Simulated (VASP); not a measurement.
The system is Cd2SO.

```
O Cd S
1.0
     3.91897    0.07740    0.00000
     0.07740    3.91897    0.00000
     0.00000    0.00000    5.28804
O Cd S
1 2 1
Direct
  0.00000 0.00000 0.00000
  0.00000 0.50000 0.79685
  0.50000 0.00000 0.20315
  0.50000 0.50000 0.50000
```

The cell was built by a generator and needn't be a form met in nature.

The cell isn't the ideal one: shear_xy strain +4.0%.

Base run:

```yaml
Program: VASP 6.6.1
Functional: r2SCAN
Potentials_or_basis: VASP PAW PBE potentials, release 64 (O, Cd, S)
Cutoff: 520 eV
k_mesh: 6 × 6 × 6
Occupations: fermi-dirac, width 0.02 eV
Spin: no spin polarisation
```

Its results: band gap on the k mesh 0.30 eV, direct; pressure 0.7 GPa; largest force 0.047 eV/Å.

Question: The run is repeated on the same cell with these changes: functional from r2SCAN to PBE; further incar settings from ALGO = Normal; EDIFF = 1e-07; NBANDS = 26 to ALGO = Fast; EDIFF = 1e-07; NBANDS = 26. What comes out?

Answer: Band gap on the k mesh 0.06 eV, direct; pressure 3.0 GPa; largest force 0.148 eV/Å.

Caveats: the PAW data sets were made with another functional, which shifts forces and pressure a little (some runs).

Wall times with 4 atoms in the input: PBE single point, 56 s; r2SCAN single point, 3.5 min. They ran on one MPI rank of AMD EPYC 9R45 (Zen 5). Launch command: `mpirun -np 1 vasp_std > vasp.out`. The times give a sense of scale, and aren't a controlled comparison. The hosts were shared, so the times are rough.
